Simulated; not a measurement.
## IrO2: reading a single point

```
Ir O
1.0
     4.72096    0.00000    0.00000
     0.00000    4.72096    0.00000
     0.00000    0.00000    3.10333
Ir O
2 4
Cartesian
  0.0000 0.0000 0.0000
  2.3605 2.3605 1.5517
  1.4352 1.4352 0.0000
  3.2858 3.2858 0.0000
  3.7957 0.9253 1.5517
  0.9253 3.7957 1.5517
```

Single point with PBE, with U_eff = 1.12 eV on Ir d (all-electron-ortho-atomic projectors), collinear spin. Cutoff 420 eV, PAW datasets, 4×4×6 (shifted by 0, 0, 0.5 steps) k mesh, fermi-dirac filling (width 0.035 eV).

The state carries no moments; the state need not be the lowest.

**Question.** Describe some of the short contacts.

**Answer.** Ir–O at 2.03 Å: least valence density 0.79 e/Å³ and ELF 0.23 there. Both are smooth PAW fields, read partly inside the augmentation spheres.

**Question.** Which element gives electrons and which takes them?

**Answer.** Bader charges in e: Ir +1.71, O -0.86. In the mean Ir gives up most and O takes most.

**Question.** What does the stress say?

**Answer.** The pressure is -10.8 GPa (compression positive), so with the atoms held at these fractions the cell would first shrink. The principal stresses -15.5, -15.5, -1.6 GPa differ, so its shape would change too.

**Question.** Where is the largest force?

**Answer.** The largest is on O3 (and as large on other atoms): 0.12 eV/Å, components (0.08, 0.08, 0.00). It makes 180° with the line to a nearest neighbour, Ir1 at 2.03 Å, pointing away from it.

**Question.** Metal or insulator?

**Answer.** It is a metal, with about 4.2 states/eV a cell as the mean within 0.25 eV of the Fermi level, mostly Ir d (51 %) and O p (47 %).

Origin: a known structure type with other elements, at an estimated volume, so it need not be a known compound. Caveats: the k mesh is coarse if the cell is a metal.

Timing: the run behind this (6 atoms in its input) took 47 s of wall time on one thread (processor not recorded). The program was a development build.
